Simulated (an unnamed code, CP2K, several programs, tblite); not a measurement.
Energy against volume for GaBSb2 as one 4-atom ordering (P-4m2) on the zincblende lattice, at fixed shape and fractional coordinates, computed by several methods (PBE and r2SCAN, where shown, with plane waves in the unnamed code); the cell shown is that of r2SCAN. With free coordinates or axes held, a curve is too stiff, and on another method's shape its minimum isn't the method's own volume. Space group P-4m2 (No. 115), tetragonal; conventional cell a = 3.994 Å, c = 5.800 Å, 23.13 Å³ an atom. Around B lie 4 Sb at 2.36 Å; around Sb lie 2 B at 2.36 Å and 2 Ga at 2.58 Å; around Ga lie 4 Sb at 2.58 Å. These are computed values for a spin-unpolarised cell that may be hypothetical; none is a measurement. Energies count from each curve's lowest point; fits are third-order Birch-Murnaghan.

```cif
data_structure
_symmetry_space_group_name_H-M 'P 1'
_symmetry_Int_Tables_number 1
_cell_length_a 3.9942
_cell_length_b 3.9942
_cell_length_c 5.8004
_cell_angle_alpha 90.000
_cell_angle_beta 90.000
_cell_angle_gamma 90.000
_cell_volume 92.54
loop_
_atom_site_label
_atom_site_type_symbol
_atom_site_fract_x
_atom_site_fract_y
_atom_site_fract_z
_atom_site_occupancy
B1 B 0.00000 0.00000 0.00000 1
Sb1 Sb 0.00000 0.50000 0.21729 1
Ga1 Ga 0.50000 0.50000 0.50000 1
Sb2 Sb 0.50000 0.00000 0.78271 1
```

PBE/SZV (CP2K), on the shape of the cell shown:
```csv
V (Å³/atom),E (meV/atom)
20.358,175.22
21.746,61.47
23.134,8.23
24.522,0.00
25.910,24.55
```
V₀ = 24.13 Å³ an atom and B₀ = 72 GPa.

light PBE (260 eV, its own mesh), on the shape of the cell shown:
```
V (Å³/atom)  E (meV/atom)
     21.284        116.11
     22.209         72.10
     23.134         23.93
     24.060          0.00
     24.985         17.96
     25.910          8.39
```
The points scatter about a smooth fit, as a low cutoff and a light mesh can make them, so no fit is quoted.

GFN2-xTB (tblite), on the shape of the cell shown, as a cluster of 72 atoms at the zone centre:
```
V (Å³/atom)  E (meV/atom)
     20.358        249.37
     21.746        122.54
     23.134         50.53
     24.522         16.03
     25.910          0.00
```
The lowest point is an end point, so the minimum isn't bracketed.

r2SCAN, on the shape of its own relaxed cell:

| V (Å³/atom) | E (meV/atom) |
| --- | --- |
| 21.746 | 20.94 |
| 22.440 | 4.90 |
| 23.134 | 0.00 |
| 23.828 | 4.49 |
| 24.522 | 16.85 |

V₀ = 23.13 Å³ an atom and B₀ = 72 GPa.

Q: PBE, on the shape of its own relaxed cell, gives

| V (Å³/atom) | E (meV/atom) |
| --- | --- |
| 22.274 | 19.26 |
| 22.984 | 4.56 |
| 23.695 | 0.00 |
| 24.406 | 3.97 |
| 25.117 | 15.13 |

What equilibrium volume and bulk modulus follow?

A: V₀ = 23.70 Å³ an atom and B₀ = 64 GPa.

Wall-clock times, where recorded: PBE single point in the unnamed code (11 runs, 4 atoms), 0.54 to 3.4 s each on 2 threads; r2SCAN single point in the unnamed code (5 runs, 4 atoms), 7.8 to 8.2 s each on 2 threads. They ran on Arm Neoverse V2. The times give a sense of scale, and aren't a controlled comparison. The hosts were shared, so the times are rough. The unnamed code was a development build.
